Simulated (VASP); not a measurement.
# CdTe in VASP: one cell, several levels of theory, part 2 of 2

VASP 6.6.1, plane waves, PAW. The steps go on from the part before.

## 3. r2SCAN at this geometry

Input file INCAR:

```
ENCUT = 520.000000
SIGMA = 0.010000
EDIFF = 1.00e-07
ALGO = Normal
METAGGA = R2SCAN
PREC = Accurate
IBRION = -1
ISIF = 2
ISMEAR = 0
NBANDS = 16
NELM = 120
NSW = 0
LASPH = .TRUE.
LCHARG = .FALSE.
LWAVE = .FALSE.
LREAL = .FALSE.
```

Input file KPOINTS:

```
KPOINTS created by Atomic Simulation Environment
0
Gamma
6 6 6
0 0 0
```

Input file KPOINTS_OPT:

```
special points
7
Reciprocal
0.0000000000 0.0000000000 0.0000000000 1
-0.5000000000 -0.5000000000 0.0000000000 1
-0.3750000000 -0.3750000000 0.2500000000 1
-0.3750000000 0.0000000000 0.3750000000 1
0.0000000000 0.0000000000 0.5000000000 1
-0.5000000000 -0.2500000000 0.2500000000 1
-0.0312500000 0.0052080000 0.0208330000 1
```

Input file POSCAR:

```
Cd Te
 1.0000000000000000
    -0.1567312606000000    3.2544220602000000    3.2544220602000000
     3.2544220602000000   -0.1567312606000000    3.2544220602000000
     3.2544220602000000    3.2544220602000000   -0.1567312606000000
 Cd  Te
   1   1
Cartesian
 -0.0284393655129598 -0.0284393655129598 -0.0284393655129598
  1.6164675804629598  1.6164675804629598  1.6164675804629598
```

Run with:

```
$ mpirun -np 1 vasp_std
```

Standard output, without the iteration lines:

```text
POSCAR found type information on POSCAR CdTe
 POSCAR found :  2 types and       2 ions
 -----------------------------------------------------------------------------
|                                                                             |
|                                                                             |
|     You enforced a specific xc type in the INCAR file but a different       |
|     I HOPE YOU KNOW WHAT YOU ARE DOING!                                     |
|                                                                             |
 -----------------------------------------------------------------------------

 LDA part: xc-table for (None), standard interpolation
 POSCAR, INCAR and KPOINTS ok, starting setup
 FFT: planning ... GRIDC
 FFT: planning ... GRID_SOFT
 FFT: planning ... GRID
 WAVECAR not read
 entering main loop
 Start KPOINTS_OPT (optional k-point list driver)
k-point batch [1-7\7]
```

OSZICAR:

```text
N       E                     dE             d eps       ncg     rms          rms(c)
DAV:   1     0.560646957446E+02    0.56065E+02   -0.82843E+03  1040   0.984E+02
DAV:   2    -0.473733114444E+02   -0.10344E+03   -0.97868E+02  1248   0.236E+02
DAV:   3    -0.511707018190E+02   -0.37974E+01   -0.37922E+01  1224   0.478E+01
DAV:   4    -0.511992745741E+02   -0.28573E-01   -0.28571E-01  1504   0.381E+00
DAV:   5    -0.511994651691E+02   -0.19060E-03   -0.19059E-03  1280   0.229E-01    0.461E+00
DAV:   6    -0.466113378443E+02    0.45881E+01   -0.29313E+00  1024   0.206E+01    0.629E+00
DAV:   7    -0.465784625091E+02    0.32875E-01   -0.11122E-01  1312   0.348E+00    0.418E+00
DAV:   8    -0.465909356181E+02   -0.12473E-01   -0.84992E-02  1216   0.297E+00    0.868E-01
DAV:   9    -0.465951533226E+02   -0.42177E-02   -0.83794E-03  1376   0.700E-01    0.351E-01
DAV:  10    -0.465949351373E+02    0.21819E-03   -0.22477E-03  1160   0.496E-01    0.655E-02
DAV:  11    -0.465949337437E+02    0.13936E-05   -0.11710E-04  1392   0.142E-01    0.455E-02
DAV:  12    -0.465949513797E+02   -0.17636E-04   -0.65459E-05  1224   0.957E-02    0.222E-02
DAV:  13    -0.465949467938E+02    0.45859E-05   -0.13493E-05  1248   0.457E-02    0.787E-03
DAV:  14    -0.465949471020E+02   -0.30817E-06   -0.39242E-07  1240   0.506E-03    0.600E-03
DAV:  15    -0.465949467915E+02    0.31049E-06   -0.13343E-07   856   0.480E-03    0.314E-03
DAV:  16    -0.465949468153E+02   -0.23795E-07   -0.96745E-08   784   0.345E-03
   1 F= -.46594947E+02 E0= -.46594947E+02  d E =-.146641E-61
       N       E                     dE             ncg
DAV:   1     0.935693851237E+03   -0.26176E+04      224
DAV:   2     0.178174812796E+03   -0.75752E+03      264
DAV:   3     0.148347245357E+03   -0.29828E+02      280
DAV:   4     0.148127247523E+03   -0.22000E+00      336
DAV:   5     0.148126133652E+03   -0.11139E-02      288
DAV:   6     0.148126101349E+03   -0.32303E-04      344
DAV:   7     0.148126100516E+03   -0.83221E-06      280
DAV:   8     0.148126100482E+03   -0.34403E-07      264
```

Parts of OUTCAR:

```text
k-points           NKPTS =     32   k-points in BZ     NKDIM =     32   number of bands    NBANDS=     16

   NELECT =      18.0000    total number of electrons

   dimension x,y,z NGX =    36 NGY =   36 NGZ =   36
   dimension x,y,z NGXF=    72 NGYF=   72 NGZF=   72

  energy-cutoff  :      520.00
  volume of cell :       73.91
      direct lattice vectors                 reciprocal lattice vectors
    -0.156731261  3.254422060  3.254422060    -0.142961343  0.150194638  0.150194638
     3.254422060 -0.156731261  3.254422060     0.150194638 -0.142961343  0.150194638
     3.254422060  3.254422060 -0.156731261     0.150194638  0.150194638 -0.142961343

 k-points in reciprocal lattice and weights: KPOINTS created by Atomic Simulation Env
   0.00000000  0.00000000  0.00000000       0.005
   0.16666667  0.00000000  0.00000000       0.028
   0.33333333 -0.00000000 -0.00000000       0.028
   0.50000000 -0.00000000 -0.00000000       0.014
   0.16666667  0.16666667  0.00000000       0.028
   0.33333333  0.16666667  0.00000000       0.056
   0.50000000  0.16666667 -0.00000000       0.056
  -0.33333333  0.16666667  0.00000000       0.056
[... 24 more k-points ...]

 E-fermi :   1.6478

 k-point     1 :       0.0000    0.0000    0.0000
  band No.  band energies     occupation
      1      -9.6740      2.00000
      2      -6.9318      2.00000
      3      -6.9314      2.00000
      4      -6.9314      2.00000
      5      -6.7130      2.00000
      6      -6.7130      2.00000
      7       1.2908      2.00000
      8       1.2908      2.00000
      9       1.5330      2.00000
     10       2.3721      0.00000
     11       6.2828      0.00000
     12       6.2828      0.00000
     13       6.9635      0.00000
     14       9.2052      0.00000
     15      11.0814      0.00000
     16      11.0814      0.00000

 k-point     2 :       0.1667    0.0000    0.0000
  band No.  band energies     occupation
      1      -9.5919      2.00000
      2      -6.9196      2.00000
      3      -6.9160      2.00000
      4      -6.8521      2.00000
      5      -6.7148      2.00000
      6      -6.7119      2.00000
      7      -0.2641      2.00000
      8       1.1156      2.00000
      9       1.3582      2.00000
     10       3.4485      0.00000
     11       6.3953      0.00000
     12       6.6278      0.00000
     13       7.1506      0.00000
     14      10.1200      0.00000
     15      10.1420      0.00000
     16      10.5773      0.00000

 k-point     3 :       0.3333   -0.0000   -0.0000
  band No.  band energies     occupation
      1      -9.4283      2.00000
      2      -6.8958      2.00000
      3      -6.8878      2.00000
      4      -6.7150      2.00000
      5      -6.7077      2.00000
      6      -6.6138      2.00000
      7      -1.9476      2.00000
      8       0.8127      2.00000
      9       1.0428      2.00000
     10       3.7234      0.00000
     11       7.0326      0.00000
     12       7.1451      0.00000
     13       7.8205      0.00000
     14       9.9494      0.00000
     15      10.2773      0.00000
     16      11.1123      0.00000

 k-point     4 :       0.5000   -0.0000   -0.0000
  band No.  band energies     occupation
      1      -9.3480      2.00000
      2      -6.8861      2.00000
      3      -6.8758      2.00000
      4      -6.7127      2.00000
      5      -6.7015      2.00000
      6      -6.4277      2.00000
      7      -2.6786      2.00000
      8       0.6784      2.00000
      9       0.9034      2.00000
     10       3.6576      0.00000
     11       7.0554      0.00000
     12       7.1654      0.00000
     13       8.6680      0.00000
     14      10.2495      0.00000
     15      11.4592      0.00000
     16      11.9103      0.00000

 k-point     5 :       0.1667    0.1667    0.0000
  band No.  band energies     occupation
      1      -9.5602      2.00000
      2      -6.9043      2.00000
      3      -6.8985      2.00000
      4      -6.8470      2.00000
      5      -6.7180      2.00000
      6      -6.7066      2.00000
      7      -0.2282      2.00000
      8       0.7443      2.00000
      9       1.0183      2.00000
     10       3.9402      0.00000
     11       5.6004      0.00000
     12       7.2107      0.00000
     13       7.5065      0.00000
     14       8.9966      0.00000
     15      10.9116      0.00000
     16      11.3180      0.00000

 k-point     6 :       0.3333    0.1667    0.0000
  band No.  band energies     occupation
      1      -9.4229      2.00000
      2      -6.8793      2.00000
      3      -6.8731      2.00000
      4      -6.7484      2.00000
      5      -6.7016      2.00000
      6      -6.6302      2.00000
      7      -1.5462      2.00000
      8       0.3613      2.00000
      9       0.6893      2.00000
     10       4.5208      0.00000
     11       5.6615      0.00000
     12       7.5005      0.00000
     13       7.9632      0.00000
     14       9.5546      0.00000
     15      11.4792      0.00000
     16      11.6342      0.00000

 k-point     7 :       0.5000    0.1667   -0.0000
  band No.  band energies     occupation
      1      -9.3199      2.00000
      2      -6.8694      2.00000
      3      -6.8575      2.00000
      4      -6.7283      2.00000
      5      -6.7011      2.00000
      6      -6.3985      2.00000
      7      -2.5009      2.00000
      8      -0.0558      2.00000
      9       0.5964      2.00000
     10       4.5688      0.00000
     11       6.4408      0.00000
     12       7.8427      0.00000
     13       7.9924      0.00000
     14      10.5056      0.00000
     15      11.5487      0.00000
     16      11.9790      0.00000

 k-point     8 :      -0.3333    0.1667    0.0000
  band No.  band energies     occupation
      1      -9.3506      2.00000
      2      -6.8786      2.00000
      3      -6.8622      2.00000
      4      -6.7184      2.00000
      5      -6.7106      2.00000
      6      -6.4698      2.00000
      7      -2.2504      2.00000
      8      -0.1888      2.00000
      9       0.8293      2.00000
     10       4.6223      0.00000
     11       6.7775      0.00000
     12       7.5287      0.00000
     13       8.0485      0.00000
     14      10.4501      0.00000
     15      10.8063      0.00000
     16      11.8423      0.00000

 k-point     9 :      -0.1667    0.1667    0.0000
  band No.  band energies     occupation
      1      -9.4859      2.00000
      2      -6.9040      2.00000
      3      -6.8856      2.00000
      4      -6.7443      2.00000
      5      -6.7162      2.00000
      6      -6.6942      2.00000
      7      -1.1528      2.00000
      8       0.2674      2.00000
      9       1.1940      2.00000
     10       4.3485      0.00000
     11       6.5122      0.00000
     12       7.1634      0.00000
     13       7.3088      0.00000
     14       9.7348      0.00000
     15      10.6434      0.00000
     16      11.4133      0.00000

 k-point    10 :       0.3333    0.3333   -0.0000
  band No.  band energies     occupation
      1      -9.3388      2.00000
      2      -6.8423      2.00000
      3      -6.8283      2.00000
      4      -6.7766      2.00000
      5      -6.6931      2.00000
      6      -6.5232      2.00000
      7      -1.8281      2.00000
      8      -0.0796      2.00000
      9       0.2695      2.00000
     10       4.3282      0.00000
     11       5.0227      0.00000
     12       8.6754      0.00000
     13       9.1490      0.00000
     14       9.5479      0.00000
     15      12.0219      0.00000
     16      13.4201      0.00000

 k-point    11 :       0.5000    0.3333    0.0000
  band No.  band energies     occupation
      1      -9.2631      2.00000
      2      -6.8307      2.00000
      3      -6.8186      2.00000
      4      -6.7627      2.00000
      5      -6.6927      2.00000
      6      -6.3277      2.00000
      7      -2.3873      2.00000
      8      -0.6066      2.00000
      9       0.1503      2.00000
     10       4.8098      0.00000
     11       5.0794      0.00000
     12       8.5415      0.00000
     13       9.5758      0.00000
     14      10.6737      0.00000
     15      12.1395      0.00000
     16      13.3895      0.00000

 k-point    12 :      -0.3333    0.3333    0.0000
  band No.  band energies     occupation
      1      -9.2694      2.00000
      2      -6.8490      2.00000
      3      -6.8318      2.00000
      4      -6.7363      2.00000
      5      -6.7047      2.00000
      6      -6.3002      2.00000
      7      -2.4068      2.00000
      8      -0.9561      2.00000
      9       0.4015      2.00000
     10       5.0199      0.00000
     11       6.4188      0.00000
     12       8.4798      0.00000
     13       8.6830      0.00000
     14       9.3583      0.00000
     15      11.0043      0.00000
     16      13.8259      0.00000

[... the tables of k-points 13 to 32 left out ...]

  Total       -0.7623370     -0.7623370     -0.7623370      0.4036460      0.4036460      0.4036460
  in kB      -16.5248251    -16.5248251    -16.5248251      8.7496469      8.7496469      8.7496469
  external PRESSURE =     -16.5248251 kB  Pullay stress =       0.0000000 kB

 POSITION                                       TOTAL-FORCE (eV/Angst)
 -----------------------------------------------------------------------------------
      6.32367      6.32367      6.32367         0.001995      0.001995      0.001995
      1.61647      1.61647      1.61647        -0.001995     -0.001995     -0.001995
 -----------------------------------------------------------------------------------
    total drift:                               -0.000510     -0.000510     -0.000510

  FREE ENERGIE OF THE ION-ELECTRON SYSTEM (eV)
  ---------------------------------------------------
  free  energy   TOTEN  =       -46.5949468153 eV

  energy  without entropy=      -46.5949468153  energy(sigma->0) =      -46.59494682
```

Hardware: 1 MPI rank of Intel Xeon Platinum 8488C, shared host.

The levels at the points of KPOINTS_OPT are read from vasprun.xml.

Near the gap, in eV above the top of the last filled band v; c is the band after it:

| point | v−1 | v | c | c+1 |
| --- | --- | --- | --- | --- |
| Γ | -0.25 | 0.00 | 0.84 | 4.75 |
| X | -1.96 | -1.58 | 2.54 | 3.18 |
| U | -2.32 | -1.65 | 2.79 | 4.92 |
| K | -2.47 | -1.32 | 3.38 | 4.22 |
| L | -0.86 | -0.63 | 2.12 | 5.52 |
| W | -2.24 | -2.02 | 4.04 | 4.84 |

r2SCAN gives an indirect gap of 0.84 eV, from (-0.03, 0.01, 0.02) to Γ; the least direct gap is 0.84 eV. The pressure is -1.65 GPa; the forces vanish within 0.01 eV/Å.

## 4. Summary

What follows sums up all 2 parts.

| level | gap (eV) | pressure (GPa) | unnamed code: gap (eV) | unnamed code: pressure (GPa) |
| --- | --- | --- | --- | --- |
| PBE | 0.42 | -0.58 | 0.42 | -0.68 |
| r2SCAN | 0.84 | -1.65 | 0.85 | -1.73 |

What this shows: The gap spans 0.42 eV (PBE) to 0.84 eV (r2SCAN). Spin-orbit coupling is left out, though the cell holds Te (Z = 52); in an element this heavy it can shift bands and gaps by tenths of an eV. At this one volume the pressure spans -1.7 GPa (r2SCAN) to -0.6 GPa (PBE): PBE wants the largest cell and r2SCAN the smallest. The two programs agree on the gap within 0.02 eV, far less than the spread between functionals. Each program uses its own PAW datasets and cutoff. VASP's cell holds 18 valence electrons and the unnamed code's 36.

Wall times with 2 atoms in the input: PBE single point, 45 s; r2SCAN single point, 2.2 min. They ran on one MPI rank of Intel Xeon Platinum 8488C. The times give a sense of scale, and aren't a controlled comparison. The machines were shared, so the times are rough.
